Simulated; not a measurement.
System: CsCu4S3 (parent space group No. 123, strained and rattled), 8 atoms in the cell.

Level of theory: development build, PBE, all-electron LAPW, scalar-relativistic with a first-order correction to Dirac's equation for the inner shells, point nucleus.

k-mesh 3×3×1 Γ-centred; Fermi–Dirac smearing of 0.15 eV; no spin polarisation; no spin–orbit coupling.

```xyz
8
Lattice="3.9453 -0.0020 0.0246 -0.0020 3.8284 -0.0199 0.0600 -0.0486 9.3489" Properties=species:S:1:pos:R:3:forces:R:3 pbc="T T T" pressure_GPa=9.79
Cs    2.4235    0.2859    0.1763   -0.0222   -0.0570   -0.2982
Cu    0.5156    0.2667    6.1559   -0.3144   -1.1371   -0.5582
Cu    0.4135    0.2374    3.3326    0.1786    0.0706    0.3787
Cu    2.5167    2.1780    3.3862   -0.8491    0.1255    0.1835
Cu    2.4249    2.1996    6.1466    0.9830    0.3673   -0.1509
S     0.4128    2.1590    2.2089    0.8716    0.0258   -0.9023
S     0.5483    2.0989    7.1707   -1.0329    1.2147    2.2292
S     2.4035    0.3548    4.8304    0.1854   -0.6098   -0.8818
```

Forces are in eV/Å.

| Item | Value |
| --- | --- |
| Largest force | 2.741 eV/Å on S7 |

The k-mesh is coarse, so these values belong to this mesh and can lie far from the converged ones.
